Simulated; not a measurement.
Ga started on a Ge site in diamond Ge, 128 atoms, charge 0

All numbers come from an electronic-structure code (PAW, plane waves, no spin–orbit coupling) at the single k point (¼, ¼, ¼) without its symmetry partners. The atoms were relaxed with PBEsol in a fixed cell; other functionals are single points on those atoms unless said otherwise. The valence top and gap of the host come from its small cell on a dense mesh, with the band extrema sought between the mesh points, lined up by the mean potential, PBEsol gap 0.00 eV, r²SCAN gap 0.35 eV.

Relaxed structure:

```cif
data_structure
_symmetry_space_group_name_H-M 'P 1'
_symmetry_Int_Tables_number 1
_cell_length_a 16.0530
_cell_length_b 16.0530
_cell_length_c 16.0530
_cell_angle_alpha 60.000
_cell_angle_beta 60.000
_cell_angle_gamma 60.000
_cell_volume 2925.19
loop_
_atom_site_label
_atom_site_type_symbol
_atom_site_fract_x
_atom_site_fract_y
_atom_site_fract_z
_atom_site_occupancy
Ge1 Ge 0.00029 0.99984 0.99977 1
Ge2 Ge 0.50038 0.99990 0.99969 1
Ge3 Ge 0.00044 0.49987 0.99955 1
Ge4 Ge 0.00038 0.99978 0.49971 1
Ge5 Ge 0.25058 0.24993 0.24980 1
Ge6 Ge 0.50044 0.49997 0.99947 1
Ge7 Ge 0.50039 0.99959 0.49999 1
Ge8 Ge 0.75015 0.25011 0.24995 1
Ge9 Ge 0.00004 0.50002 0.49988 1
Ge10 Ge 0.25069 0.74947 0.24998 1
Ge11 Ge 0.25063 0.25027 0.74933 1
Ge12 Ge 0.75002 0.74939 0.24998 1
Ge13 Ge 0.75001 0.25020 0.74915 1
Ge14 Ge 0.25065 0.74948 0.74924 1
Ge15 Ge 0.75022 0.74980 0.74951 1
Ge16 Ge 0.06307 0.06249 0.06232 1
Ge17 Ge 0.56278 0.06268 0.06242 1
Ge18 Ge 0.06298 0.56241 0.06241 1
Ge19 Ge 0.06306 0.06271 0.56203 1
Ge20 Ge 0.31306 0.31271 0.31245 1
Ge21 Ge 0.56264 0.56221 0.06221 1
Ge22 Ge 0.56269 0.06264 0.56185 1
Ge23 Ge 0.81235 0.31300 0.31277 1
Ge24 Ge 0.06302 0.56215 0.56193 1
Ge25 Ge 0.31328 0.81192 0.31284 1
Ge26 Ge 0.31331 0.31307 0.81177 1
Ge27 Ge 0.56183 0.56141 0.56114 1
Ge28 Ge 0.81271 0.81232 0.31229 1
Ge29 Ge 0.81276 0.31253 0.81203 1
Ge30 Ge 0.31300 0.81229 0.81204 1
Ge31 Ge 0.81274 0.81253 0.81221 1
Ge32 Ge 0.00035 0.99977 0.24998 1
Ge33 Ge 0.25048 0.25004 0.99950 1
Ge34 Ge 0.50060 0.99940 0.25009 1
Ge35 Ge 0.75020 0.24995 0.99968 1
Ge36 Ge 0.00007 0.50000 0.25005 1
Ge37 Ge 0.25041 0.74973 0.99968 1
Ge38 Ge 0.00029 0.99975 0.74969 1
Ge39 Ge 0.25070 0.25023 0.50009 1
Ge40 Ge 0.50140 0.50095 0.24937 1
Ge41 Ge 0.75009 0.74970 0.99981 1
Ge42 Ge 0.50044 0.99981 0.74950 1
Ge43 Ge 0.74928 0.24908 0.50066 1
Ge44 Ge 0.00023 0.50000 0.74958 1
Ge45 Ge 0.24956 0.74873 0.50074 1
Ge46 Ge 0.50111 0.50052 0.74820 1
Ge47 Ge 0.74999 0.74944 0.49994 1
Ge48 Ge 0.06315 0.06275 0.31213 1
Ge49 Ge 0.31304 0.31277 0.06214 1
Ge50 Ge 0.56270 0.06282 0.31244 1
Ge51 Ge 0.81293 0.31254 0.06227 1
Ge52 Ge 0.06315 0.56249 0.31233 1
Ge53 Ge 0.31305 0.81240 0.06229 1
Ge54 Ge 0.06300 0.06257 0.81212 1
Ge55 Ge 0.31383 0.31342 0.56168 1
Ge56 Ge 0.56277 0.56215 0.31395 1
Ge57 Ge 0.81270 0.81249 0.06232 1
Ge58 Ge 0.56277 0.06252 0.81239 1
Ge59 Ge 0.81257 0.31312 0.56143 1
Ge60 Ge 0.06298 0.56242 0.81233 1
Ge61 Ge 0.31343 0.81221 0.56150 1
Ge62 Ge 0.56264 0.56207 0.81226 1
Ge63 Ge 0.81292 0.81241 0.56180 1
Ge64 Ge 0.00028 0.25003 0.99967 1
Ge65 Ge 0.25047 0.99953 0.24997 1
Ge66 Ge 0.50039 0.25022 0.99943 1
Ge67 Ge 0.75003 0.99985 0.25002 1
Ge68 Ge 0.00004 0.74992 0.99972 1
Ge69 Ge 0.99993 0.25021 0.49994 1
Ge70 Ge 0.25051 0.50022 0.25016 1
Ge71 Ge 0.50040 0.74975 0.99959 1
Ge72 Ge 0.25036 0.99981 0.74971 1
Ge73 Ge 0.50139 0.24963 0.50082 1
Ge74 Ge 0.74932 0.50074 0.24902 1
Ge75 Ge 0.75010 0.99997 0.74962 1
Ge76 Ge 0.00016 0.74964 0.50001 1
Ge77 Ge 0.24972 0.50078 0.74859 1
Ge78 Ge 0.50092 0.74832 0.50063 1
Ge79 Ge 0.74999 0.50006 0.74944 1
Ge80 Ge 0.06313 0.31243 0.06236 1
Ge81 Ge 0.31327 0.06241 0.31226 1
Ge82 Ge 0.56286 0.31252 0.06255 1
Ge83 Ge 0.81298 0.06255 0.31230 1
Ge84 Ge 0.06303 0.81232 0.06229 1
Ge85 Ge 0.06335 0.31260 0.56201 1
Ge86 Ge 0.31383 0.56195 0.31302 1
Ge87 Ge 0.56277 0.81276 0.06214 1
Ge88 Ge 0.31311 0.06271 0.81198 1
Ge89 Ge 0.56278 0.31446 0.56173 1
Ge90 Ge 0.81268 0.56181 0.31268 1
Ge91 Ge 0.81295 0.06267 0.81202 1
Ge92 Ge 0.06289 0.81277 0.56208 1
Ge93 Ge 0.31359 0.56188 0.81171 1
Ge94 Ge 0.56266 0.81253 0.56180 1
Ge95 Ge 0.81297 0.56225 0.81203 1
Ge96 Ge 0.25041 0.99992 0.99963 1
Ge97 Ge 0.75009 0.00003 0.99967 1
Ge98 Ge 0.99974 0.25029 0.25004 1
Ge99 Ge 0.25032 0.50031 0.99939 1
Ge100 Ge 0.25038 0.99974 0.49992 1
Ge101 Ge 0.50039 0.25037 0.25021 1
Ge102 Ge 0.74999 0.50009 0.99964 1
Ge103 Ge 0.75000 0.99985 0.49995 1
Ge104 Ge 0.00006 0.75001 0.24994 1
Ge105 Ge 0.00013 0.25011 0.74964 1
Ge106 Ge 0.24979 0.50114 0.50090 1
Ge107 Ge 0.50080 0.74899 0.24933 1
Ge108 Ge 0.50079 0.24955 0.74874 1
Ge109 Ge 0.74852 0.50080 0.50049 1
Ge110 Ge 0.99998 0.74995 0.74975 1
Ge111 Ge 0.50035 0.74959 0.74944 1
Ge112 Ge 0.31314 0.06249 0.06229 1
Ge113 Ge 0.81293 0.06243 0.06237 1
Ge114 Ge 0.06325 0.31247 0.31229 1
Ge115 Ge 0.31316 0.56222 0.06251 1
Ge116 Ge 0.31312 0.06271 0.56208 1
Ge117 Ge 0.56279 0.31318 0.31292 1
Ge118 Ge 0.81358 0.56215 0.06189 1
Ge119 Ge 0.81359 0.06217 0.56194 1
Ge120 Ge 0.06334 0.81225 0.31233 1
Ge121 Ge 0.06327 0.31247 0.81205 1
Ge122 Ge 0.31539 0.56196 0.56161 1
Ge123 Ge 0.56259 0.81182 0.31280 1
Ge124 Ge 0.56260 0.31283 0.81173 1
Ge125 Ge 0.81318 0.56195 0.56181 1
Ge126 Ge 0.06329 0.81223 0.81209 1
Ge127 Ge 0.56285 0.81234 0.81195 1
Ga1 Ga 0.50019 0.49955 0.49916 1
```

Chemical potentials μ are those of reference phases of the elements at zero temperature by the same functional (the usual solids, diamond for C, grey Sn, and the molecules H2, N2, O2, F2, Cl2, Br2 and S8).

| functional | E(defect) − E(host) − Σ nμ + q·E_VBM (eV) | monopole (eV) | alignment (eV) | formation energy at E_F = VBM (eV) | moment (μB) | wall time, shared host |
| --- | --- | --- | --- | --- | --- | --- |
| PBEsol | 0.02 | 0.00 | 0.00 | 0.02 | 0.0 | 14 s on NVIDIA GB200 (relaxation) |
| r²SCAN | 0.04 | 0.00 | 0.00 | 0.04 | 0.0 | 31 s on NVIDIA GB200 |

r²SCAN one-electron levels near the gap (the ten most localised at most), from the host's valence top:

```
level (eV)  spin  filling  atoms sharing it  element of the atom with most weight
     -0.05    up     0.90             119.8                                spread
     -0.05  down     0.90             119.8                                spread
     -0.04  down     0.58             119.7                                spread
     -0.04    up     0.63             119.8                                spread
      0.50    up     0.00             124.7                                spread
      0.50  down     0.00             124.7                                spread
```

One k point and a cell of this size can leave errors of several tenths of an eV in such numbers.

Replacing Ge with Ga costs almost nothing relative to the elements, 0.02 eV in PBEsol and 0.04 eV in r²SCAN. This fits a substituent of nearly the same covalent size that keeps the tetrahedral bonding, and the neighbouring Ge atoms move only slightly towards it. Ga brings one valence electron fewer than Ge, and the missing electron appears as partial emptying of valence states spread over almost the whole cell, not as a broken bond localised at Ga. That is consistent with the well-known shallow acceptor, whose hole is weakly bound because germanium screens strongly and its holes are light.

The zero moment shouldn't be read as a closed-shell acceptor: an isolated neutral centre has an unpaired hole. Here the hole is shared almost equally between the spin channels, probably because fractional filling of extended, closely spaced states leaves little exchange energy to gain from polarisation. The neutral state alone doesn't give the acceptor's ionisation energy.
